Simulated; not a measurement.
**Mg₅Te₃ polymorphs, one row open**

Theory: DFT PBE, scalar-relativistic, plane waves, PAW. All cells share a 420 eV cutoff and Γ-centred k meshes spaced about 0.3 Å⁻¹ or finer (0.25 for metals, 2π included). No spin polarisation.

All energies are static (0 K, no zero-point motion). Rows are sorted by volume; energies count from the lowest form computed. Coordination counts Te atoms around Mg (those within 1.25 times the shortest such distance or 1.15 times the sum of covalent radii, 1.27 where that leaves under three; a plus sign parts nearer from farther groups; the shortest distance is added where it exceeds 1.18 times the sum of covalent radii; a slash parts the counts of unlike sites).

```csv
row,form,source,atoms,coordination,V (Å³/atom),gap on mesh (eV),ΔE (meV/atom)
1,I4/mcm,invented,16,Mg 5/6,25.2,0,21
2,Pmmm,invented,8,Mg 4/6,25.3,0,103
3,P4/mmm,invented,8,Mg 2/4/4+4,25.4,0,?
4,Pm-3m,invented,8,Mg 4/6/12 from 4.3 Å,27.3,0,105
5,P-3m1,invented,8,Mg 3/6/6 from 4.7 Å,28.1,0,0
```

The cell of row 3:

```
Mg Te
1.0
     3.90973    0.00000    0.00000
     0.00000    3.90973    0.00000
     0.00000    0.00000   13.26955
Mg Te
5 3
Direct
  0.00000 0.00000 0.87519
  0.00000 0.00000 0.12481
  0.00000 0.00000 0.38025
  0.00000 0.00000 0.61975
  0.50000 0.50000 0.00000
  0.50000 0.50000 0.21640
  0.50000 0.50000 0.50000
  0.50000 0.50000 0.78360
```

Question: Estimate the missing energy, and say where the row ranks.

Answer: 136 meV/atom, which puts it above row 4, the highest in the table. Counting Te atoms around Mg, row 3 has Mg 2/4/4+4 and the lowest form (row 5) has Mg 3/6/6 from 4.7 Å.

An observed structure of this formula, if there is one, may be missing.

These runs have no spin–orbit coupling, which can matter for Te. Cells relaxed within their symmetry can be saddle points. Some structure types and database cells were kept out of the candidates from the start, so a known form may be missing.

Row 5 is the lowest of the five forms and row 3 the highest, at 136 meV/atom. Packing density does not set the order, since the lowest form is also the most voluminous. With telluride as Te²⁻, the composition holds more Mg than charge balance needs, and the surplus electrons probably occupy Mg s- and p-derived states, in line with the zero gaps. Row 5 seems to accommodate them best by keeping some Mg away from Te, which suggests metal-like Mg regions beside more ionic telluride ones. Such separation is not sufficient, however: row 4 also has Mg remote from Te, yet lies at 105 meV/atom.

In row 3, one Mg has only two close Te neighbours while another sits in a stretched 4+4 shell, loose for so small a cation. This uneven Mg–Te bonding, with a poor Madelung energy, is a likely reason for its cost. The ranking does not show that even row 5 would survive decomposition into MgTe and Mg metal.

Timing: 10 of the runs behind this (PBE cell relaxation; inputs of 8 to 16 atoms) took 5.8 s to 3 min of wall time each (median 63 s), on one thread of Intel Xeon 6975P-C (Granite Rapids). Launch command: `dft run input.yaml --threads 1 --pin off --max-ram 2560MiB --backend cpu --events-out ev --progress --plain --runs-dir out`. The hosts were shared, and the program was a development build.
